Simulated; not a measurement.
The elements of this relaxed trial crystal are hidden behind letters.

```
lattice vectors (Å)
   5.1153    0.0000    0.0000
  -2.5577    4.4300    0.0000
   0.0000    0.0000   18.3159
fractional positions
X 0.3333 0.6667 0.0786
X 0.6667 0.3333 0.5786
X 0.6667 0.3333 0.9214
X 0.3333 0.6667 0.4214
Z 0.0000 0.0000 0.2500
Z 0.0000 0.0000 0.7500
Q 0.0000 0.0000 0.0000
Q 0.0000 0.0000 0.5000
Q 0.3333 0.6667 0.2500
Q 0.6667 0.3333 0.7500
```

All numbers below come from DFT PBE, scalar-relativistic, plane waves, PAW. Settings of the last relaxation (10-atom cell): 420 eV, 6×6×2 k points, Gaussian smearing of 0.02 eV, no spin polarisation.

| Quantity | Value |
| --- | --- |
| Space group | P6_3/mmc (No. 194) |
| Conventional cell | a = 5.115 Å, c = 18.316 Å |
| Volume per atom | 41.51 Å³ |
| Density | 3.39 g/cm³ |
| Energy over the elements | −0.963 eV/atom |
| Gap on the 6×6×2 mesh of the 10-atom cell | 0.82 eV |

Energies are uncorrected and count from the elements' standard states at the same level.

Task: X is an s-block element of period 6, Z is an s-block element of period 5 and Q is a p-block element of period 3. Which elements are they?

Result: X = Ba, Z = Sr, Q = P, so the formula is Ba2SrP2. Density times volume gives a mean mass of 3.39 × 41.51/1.6605 = 84.7 u per atom, and this set has 84.8 u. Ba is surrounded by 4 P at 3.14–3.29 Å, 3 Ba at 4.12 Å and 3 Sr at 4.31 Å; around Sr lie 3 P at 2.95 Å and 6 Ba at 4.31 Å; P on a site of symmetry -3m is surrounded by 6 Ba at 3.29 Å; 1 more site not described. Other sets within the hints have nearly the same mass, so mass alone doesn't settle it; this one was computed.

Kohn–Sham gaps at this level usually fall short of measured ones. Symmetry constrained the relaxation, so the result can be a saddle point. Another cell of the same search, in P3m1, lies 65 meV/atom lower, so this cell isn't the stable form at this level.

Run times: 3 of the runs behind this (PBE cell relaxation; inputs of 5 to 10 atoms) needed 12 to 43 s of wall time each, on one thread of AMD EPYC 9R45 (Zen 5). Launch command: `dft run input.yaml --threads 1 --pin off --max-ram 2560MiB --backend cpu --events-out ev --progress --plain --runs-dir out`. The hosts were shared with other jobs. The program was a development build.
